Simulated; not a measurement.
ZrO₂ in the fluorite structure, relaxed with r2SCAN in a PAW code. The symmetry is Fm-3m (No. 225, cubic); conventional cell a = 5.089 Å, 10.99 Å³ an atom. Zr is surrounded by 8 O at 2.20 Å; O is surrounded by 4 Zr at 2.20 Å.

The axes x, y and z are those of this cell:
```xyz
3
Lattice="0.0000 2.5447 2.5447 2.5447 0.0000 2.5447 2.5447 2.5447 0.0000" Properties=species:S:1:pos:R:3 pbc="T T T"
Zr    0.0000    0.0000    0.0000
O     1.2724    1.2724    1.2724
O     3.8171    3.8171    3.8171
```

Unstrained: PBE gives an indirect gap of 3.361 eV, from X to Γ; the least direct gap is 3.803 eV at X. With r2SCAN the valence top lies at X and the conduction bottom at Γ, 3.887 eV higher; the smallest vertical gap, at X, is 4.289 eV. With HSE06 the valence top lies at X and the conduction bottom at Γ, 4.980 eV higher; the smallest vertical gap, at X, is 5.375 eV. Meshes: PBE 8×8×8, r2SCAN 8×8×8, HSE06 6×6×6. Strains are changes of length per length, and xy shears are angles. After each strain the atoms were relaxed again with r2SCAN within the symmetry that the strain leaves, so tilts or polar shifts that break it weren't tested; points keep the names that they have in the unstrained zone. Calculated for a static, non-magnetic cell.

Question: For epitaxial +2.5 % in the plane normal to [111], how far does the free direction move, and what happens to the gap?

Answer: The normal strain at zero normal stress is -2.85 %, 1.14 of the in-plane strain with the sign turned. PBE: the gap goes from 3.361 to 3.320 eV (-0.041 eV). r2SCAN: the gap goes from 3.887 to 3.836 eV (-0.051 eV). HSE06: the gap goes from 4.980 to 4.926 eV (-0.054 eV).

Question: Apply xy shear, engineering strain (angle) +2.0 %. How far does the gap move, against the unstrained cell?

Answer: PBE: the gap goes from 3.361 to 3.360 eV (-0.001 eV). r2SCAN: the gap goes from 3.887 to 3.886 eV (-0.001 eV). HSE06: the gap goes from 4.980 to 4.979 eV (-0.001 eV). The r2SCAN energy rises by 1.0 meV an atom.

Question: One strain changed the r2SCAN stress by xx -25.44, yy -4.12, zz -4.12 GPa (compression positive) and the gap by -0.591 eV (PBE), -0.618 eV (r2SCAN), -0.647 eV (HSE06). Which kind of strain was it, and roughly how large?

Answer: Uniaxial +5.0 % along x, other directions held. The pattern of the stress gives the kind; the size needs the stiffness, so it is an estimate.

Question: One strain changed the r2SCAN stress by xx +3.99, yy +3.99, zz +3.99 GPa (compression positive) and the gap by +0.042 eV (PBE), +0.046 eV (r2SCAN), +0.049 eV (HSE06). Which kind of strain was it, and roughly how large?

Answer: Isotropic -0.5 % on every length. The pattern of the stress gives the kind; the size needs the stiffness, so it is an estimate.

Question: One strain changed the r2SCAN stress by xx -27.68, yy -27.68, zz -27.68 GPa (compression positive) and the gap by -0.421 eV (PBE), -0.475 eV (r2SCAN), -0.506 eV (HSE06). Which kind of strain was it, and roughly how large?

Answer: Isotropic +5.0 % on every length. The pattern of the stress gives the kind; the size needs the stiffness, so it is an estimate.

The meshes of the hybrids are coarse, so their gaps aren't converged to the digits shown.

Wall times with 3 atoms in the input: PBE single point (6 runs), 2 to 5.4 s each; r2SCAN single point (6 runs), 4.9 to 10 s each; HSE06 single point (6 runs), 2 to 2.8 min each. They ran on 2 threads (processor not recorded). Launch command: `dft run input.yaml --threads 2 --pin off --max-ram 2211MiB --backend cpu --events-out ev --progress --plain --runs-dir out`. This isn't a like-for-like benchmark. The program was a development build.
